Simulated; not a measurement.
**Ni (Ni (111), 3 layers): how the settings move a single-point run**

Question: which choices in the input matter for Ni (Ni (111), 3 layers)?

Method: reference: DFT, PBE, all-electron LAPW, scalar-relativistic.

## (1) The structure to begin with

The structure is trigonal, space group P-3m1 (No. 164). Conventional cell: a = 2.488 Å, b = 2.488 Å, c = 20.063 Å, α = 90.00°, β = 90.00°, γ = 120.00°. Around Ni (site symmetry 3m) lie 9 Ni at 2.49 Å. Ni (site symmetry -3m) has 12 Ni at 2.49 Å as nearest neighbours.

Structure file:

```
CELL_PARAMETERS angstrom
2.48804 0.00000 0.00000
-1.24402 2.15470 0.00000
0.00000 0.00000 20.06290
ATOMIC_POSITIONS crystal
Ni 0.16667 0.33333 0.39874
Ni 0.50000 0.00000 0.50000
Ni 0.83333 0.66667 0.60126
```

## (2) The reference run

The input, input.yaml:

```yaml
crystal:
  lattice:
    - [2.4880369258, 0.0, 0.0]
    - [-1.2440184629, 2.1547031833, 0.0]
    - [0.0, 0.0, 20.0629]
  atoms:
    - { symbol: Ni, position: [0.1666666665, 0.3333333335, 0.3987447657], spin: 1.0 }
    - { symbol: Ni, position: [0.5000000005, 0.9999999995, 0.4999999997], spin: 1.0 }
    - { symbol: Ni, position: [0.8333333335, 0.6666666665, 0.6012552343], spin: 1.0 }
magnetization:
  spin_polarized: true
kpoints:
  mp_grid: { grid: [19, 19, 1] }
scf:
  occupations: { method: fermi_dirac, width: 0.05 }
hamiltonian:
  xc: pbe
  pseudopotentials: { kind: all_electron, lapw: { basis_error: 0.001 } }
output:
  forces: true
  stress: true
  eigenvalues: true
  populations: true
  dos: { projected: true, de: 0.2, e_range: [-14, 8] }
efield:
  axis: 3
  amplitude: 0
  dipole_correction: true
```

Launch:

```sh
dft run input.yaml --threads 2 --pin off --max-ram 6144MiB --backend cpu --events-out ev --progress --plain --runs-dir out
```

## (3) Changed: scf.algorithm direct_min, xc pbesol, xc_grid 2

Changes to input.yaml since step 2:

```diff
@@ -15,4 +15,5 @@
   occupations: { method: fermi_dirac, width: 0.05 }
+  algorithm: direct_min
 hamiltonian:
-  xc: pbe
+  xc: pbesol
   pseudopotentials: { kind: all_electron, lapw: { basis_error: 0.001 } }
@@ -23,3 +24,2 @@
   populations: true
-  dos: { projected: true, de: 0.2, e_range: [-14, 8] }
 efield:
@@ -28 +28,3 @@
   dipole_correction: true
+basis:
+  xc_grid: 2
```

What does the calculation give? Wanted: for each run, ending; energy change; abs. moment; force.

As calculated:

| run | ending | energy change | abs. moment (μB) | force (eV/Å) | cycles | time |
| --- | --- | --- | --- | --- | --- | --- |
| reference | converged | - | 2.49 | 0.18 | 15 | 84 s |
| 1: scf.algorithm direct_min, xc pbesol, xc_grid 2 | converged | not comparable | 2.47 | 0.51 | 11 | 3.3 min |

Times don't compare one to one where runs were asked for different outputs or read a saved state (see the inputs); cycles may leave out searches for a lower state.

Residual by cycle in the longest SCF loop of each run; runs are numbered as in the table. The quantity is the density residual dr2, in eV.

| cycle | reference | run 1 |
| --- | --- | --- |
| 1 | 4.55 | 4.47 |
| 2 | 1.6 | 1.51 |
| 4 | 0.015 | 0.21 |
| 5 | 0.0292 | 4.7e-4 |
| 6 | 0.00275 | 7.8e-4 |
| 7 | 0.00399 | 5.9e-5 |
| 9 | 9.7e-5 | 5.2e-7 |
| 10 | 3.9e-6 | 1.7e-8 |
| 11 | 4.1e-6 | 1.8e-8 |
| 12 | 2.2e-6 | - |
| 14 | 8.9e-9 | - |
| 15 | 4.1e-9 | - |

Total energies don't compare across a change of functional; the largest force goes from 0.18 to 0.51 eV/Å. The numerical grids changed too.

Timing: of two timed runs behind this (inputs of 3 atoms), the shorter needed 84 s of wall time and the longer 3.3 min, on 2 threads of Intel Xeon Platinum 8488C (Sapphire Rapids). The hosts were shared, so the times are rough. The program was a development build.
